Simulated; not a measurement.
**Energy ranking of Y₄I structures**

The calculation used DFT PBE, scalar-relativistic, plane waves, PAW. All cells share a 420 eV cutoff and Γ-centred k meshes spaced at most about 0.3 Å⁻¹ (about 0.25 or finer for metals, 2π included). No spin polarisation.

Formation energies are uncorrected and refer to the elements' standard structures at the same level.

Temperature and zero-point effects are left out. Larger cells and other orderings weren't all tried, so the list isn't exhaustive. The k mesh leaves some 4 meV/atom of noise in the energy of each metallic cell. These runs have no spin–orbit coupling, which can matter for I. A magnetic state wasn't ruled out in cells without spin, among them Cmmm, I4/mmm, I4/m, Pm-3m, P-43m and others. The reference form of I is held partly by dispersion forces, which this level lacks.

Invented guesses were relaxed alike, and ends that match in structure were merged. ΔE counts from the first row. Coordination counts Y atoms around I (those within 1.25 times the shortest such distance or 1.15 times the sum of covalent radii, 1.27 where that leaves under three; a plus sign parts nearer from farther groups). The ends were matched against large subsets of the Crystallography Open Database and the Materials Project, so a missing match doesn't prove that a structure is unreported.

| # | reached from | type and space group | atoms | Å³/atom | coordination | ΔE (meV/atom) | gap on mesh (eV) | in databases |
| --- | --- | --- | --- | --- | --- | --- | --- | --- |
| 1 | OsCl4 type (Cmmm) | Cmmm (No. 65) | 5 | 34.8 | I 6 | 0 | 0.00 | no match |
| 2 | SnF4 type (I4/mmm) | I4/mmm (No. 139) | 5 | 33.9 | I 6 | 39 | 0.00 | no match |
| 3 | Ni4Mo type (I4/m) | I4/m (No. 87) | 5 | 32.2 | I 4+8 | 47 | 0.00 | no match |
| 4 | random cell | Pm-3m (No. 221) | 5 | 36.3 | I 6 | 235 | 0.00 | no match |
| 5 | SnI4 type (P-43m) | P-43m (No. 215) | 5 | 39.6 | I 4 | 381 | 0.00 | no match |
| 6 | random cell | P4/mmm (No. 123) | 5 | 34.3 | I 8 | 434 | 0.00 | no match |
| 7 | CrGa4 type (Im-3m) | Im-3m (No. 229) | 5 | 35.8 | I 8 | 492 | 0.00 | no match |
| 8 | random cell | R-3m (No. 166) | 5 | 44.4 | I 6 | 737 | 0.00 | no match |
| 9 | SO4 type (F-43m) | F-43m (No. 216) | 5 | 92.8 | I 4 | 1316 | 0.00 | no match |

The lowest: Space group Cmmm (No. 65), orthorhombic, a = 9.443 Å, b = 9.574 Å, c = 3.847 Å. Around Y on a site of symmetry m2m lie 2 I at 3.15 Å, 4 Y at 3.46 Å and 2 Y at 3.85 Å; around Y on a site of symmetry 2mm lie 1 I at 3.00 Å, 5 Y at 3.45–3.46 Å and 2 Y at 3.85 Å; I has 6 Y at 3.00–3.15 Å and 2 I at 3.85 Å. Its energy over the elements is −0.13 eV/atom. A negative formation energy is needed for stability but isn't enough: competing phases decide. An observed structure of this formula, if there is one, may be missing.

```
Y I
1.0
     4.72165   -4.78681    0.00000
     4.72165    4.78681    0.00000
     0.00000    0.00000    3.84741
Y I
4 1
Direct
  0.73996 0.26004 0.50000
  0.26004 0.73996 0.50000
  0.31747 0.31747 0.00000
  0.68253 0.68253 0.00000
  0.00000 0.00000 0.00000
```

The second: Space group I4/mmm (No. 139), tetragonal, a = 5.965 Å, c = 9.542 Å. Y on a site of symmetry 4mm has 1 I at 2.97 Å and 5 Y at 3.49–3.61 Å; Y on a site of symmetry mmm is surrounded by 2 I at 2.98 Å and 4 Y at 3.49 Å; I is surrounded by 6 Y at 2.97–2.98 Å. Counting Y atoms around I, the first and the second both have I 6. Cells relaxed within their symmetry can be saddle points. Some candidate types were left out of the draw beforehand, so a known form may be missing.
